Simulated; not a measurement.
# Slab of hcp Zn (0001), 5 layers

The slab is cut from the hcp crystal, the stable phase, as relaxed on PAW files (14.55 Å³/atom), with 16 Å of vacuum and a dipole correction:

```
CELL_PARAMETERS angstrom
2.59558 0.00000 0.00000
-1.29779 2.24784 0.00000
0.00000 0.00000 25.97360
ATOMIC_POSITIONS crystal
Zn 0.00000 0.00000 0.30801
Zn 0.33333 0.66667 0.40400
Zn 0.00000 0.00000 0.50000
Zn 0.33333 0.66667 0.59600
Zn 0.00000 0.00000 0.69199
```

All numbers are r²SCAN results (scalar-relativistic) from the program, with a Γ-centred 16×16×1 k mesh, Fermi–Dirac smearing of 0.08 eV, no spin polarisation. Methods: LAPW: all electrons, basis error target 1 meV/atom; PAW: frozen-core files, cutoff 500 eV.

The bulk energy comes from a cell in the slab's orientation on a 16×16×7 mesh. The surface energy is (E(slab) − N·E(bulk))/2A at zero smearing, the mean of both faces; thin slabs carry quantum-size effects.

The PAW files were made under PBE.

Question: As cut, the LAPW slab lies 0.295 eV above 5 atoms of bulk. What surface energy is that?

Answer: Over two faces of 5.83 Å² it is 25.2 meV/Å², and times 16.02 J/m² per eV/Å² that gives γ = 0.404 J/m².

Question: What do relaxation and the other method give, and what work function comes out?

Answer: 

```csv
method,γ as cut (J/m²),γ relaxed (J/m²),Φ as cut (eV),Φ relaxed (eV)
LAPW,0.404,0.342,4.10,4.09
PAW,0.405,0.342,4.10,4.09
```

Question: How do the spacings between the planes relax?

Answer: From the bottom face up: d12 -3.1 % of 2.493 Å, d23 -6.1 % of 2.493 Å, d34 -6.1 % of 2.493 Å, d45 -3.1 % of 2.493 Å.

Question: A field of 0.1 V/Å is applied along the normal, atoms held. What follows?

Answer: LAPW finds an induced dipole of 0.0403 e·Å a cell (PAW 0.0404), that is 12.50 Å for 4πα over the area, against 9.51 Å between the outer atoms.

Question: What changes if the vacuum is set to 22 Å?

Answer: LAPW then gives: no gap, work function 4.09 eV; PAW: no gap, work function 4.09 eV.

Question: A 2p core hole is made on one atom of each kind in every 1×1 cell (PAW hole dataset, neutral cell, valence without spin). What does it cost by layer?

Answer: layer 1 1032.50 eV, layer 2 1032.69 eV, layer 3 1032.72 eV. Shifts between layers mean more than the absolute values, and a whole layer of holes screens otherwise than one hole.

Run times: 11 timed runs behind this (inputs of 2 to 5 atoms) took 4.9 s to 3.1 min of wall time each (median 1.7 min), on 2 threads of Arm Neoverse V2. Launch command: `dft run input.yaml --threads 2 --pin off --max-ram 4096MiB --backend cpu --events-out ev --progress --plain --runs-dir out`. The hosts were shared, and the program was a development build.
